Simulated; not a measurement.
## Two states of RbGdO2

```
CELL_PARAMETERS angstrom
3.57817 0.00000 0.00000
1.79181 6.66430 0.00000
0.00000 0.00000 22.23704
ATOMIC_POSITIONS crystal
Gd 0.40550 0.50460 0.38225
Gd 0.97432 0.43650 0.51845
O 0.40547 0.58838 0.48006
O 0.93674 0.51293 0.61775
O 0.99840 0.30589 0.42154
O 0.53540 0.25880 0.55303
Rb 0.73678 0.95165 0.45117
Rb 0.22469 0.88613 0.58774
```

Method: r2SCAN, dipole correction along c with an applied field of -0.22 V/Å; PAW, plane waves to 500 eV, 5×3×1 (shifted by 0.5, 0.5, 0 steps) mesh, gaussian occupations (width 0.0355 eV), atoms fixed.

State A: Gd1 up, Gd2 down, O4 up (collinear spin). State B: Gd1 up, Gd2 up, O4 down (collinear spin).

Task: Which state is lower, and how do they differ?

Result: State A is lower by 1.1 meV an atom at zero smearing.

```
state  free energy (meV/atom)  largest moment in a small sphere (μB)  net moment (μB/cell)  gap on mesh (eV)  pressure (GPa)  largest force (eV/Å)
    A                     0.0                                   6.93                  2.00              0.40            -0.3                  4.38
    B                     1.1                                   6.95                 14.00              0.31            -0.3                  4.46
```

Origin: a slab in vacuum, so it need not be a known compound. Caveats: the exchange-correlation potential is rough where the density is thin; an odd or shifted mesh can miss the band edges, so this level's true gap may be smaller; atoms or cell far from equilibrium; stress is the mean over slab and vacuum; f shells without a U or exact exchange are poorly placed.

Cost: of two timed runs behind this (inputs of 8 atoms), the shorter needed 2.7 min of wall time and the longer 2.8 min, on 2 threads (processor not recorded). The program was a development build.
